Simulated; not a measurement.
## What DFT gives for IrO2

```
CELL_PARAMETERS angstrom
4.48402 0.00000 0.00000
0.00000 4.48402 0.00000
0.00000 0.00000 3.08657
ATOMIC_POSITIONS crystal
O 0.30700 0.30700 0.00000
O 0.19300 0.80700 0.50000
O 0.69300 0.69300 0.00000
O 0.80700 0.19300 0.50000
Ir 0.00000 0.00000 0.00000
Ir 0.50000 0.50000 0.50000
```

Method: PBEsol, spin-orbit coupling; PAW, plane waves to 420 eV, 5×5×8 Γ-centred mesh, gaussian occupations (width 0.0799 eV), atoms fixed.

The state carries no moments; the state need not be the lowest.

**Question.** What does the stress say?

**Answer.** The pressure is 8.1 GPa (compression positive), so with the atoms held at these fractions the cell would first expand. The principal stresses 4.8, 4.8, 14.8 GPa differ, so its shape would change too.

**Question.** What is the formation energy?

**Answer.** -0.91 eV an atom against the elements' usual phases (free molecules for gases, crystals otherwise, with no correction for O₂ or N₂), so it is bound against them; other compounds may still compete. Relaxing would lower it.

**Question.** Give the Bader charges.

**Answer.** Bader charges in e: Ir +1.78, O -0.89. In the mean Ir gives up most and O takes most.

**Question.** Metal or insulator?

**Answer.** It is a metal, with about 2.7 states/eV a cell as the mean within 0.25 eV of the Fermi level, mostly Ir d (56 %) and O p (42 %).

Origin: a known structure type with other elements, at an estimated volume, so it need not be a known compound. Caveats: correlation that this level lacks may open a gap in such a compound; the SCF threshold is loose for a stress.

Time and hardware: the run behind this (6 atoms in its input) needed 1.7 min on 2 threads (processor not recorded). The program was a development build.
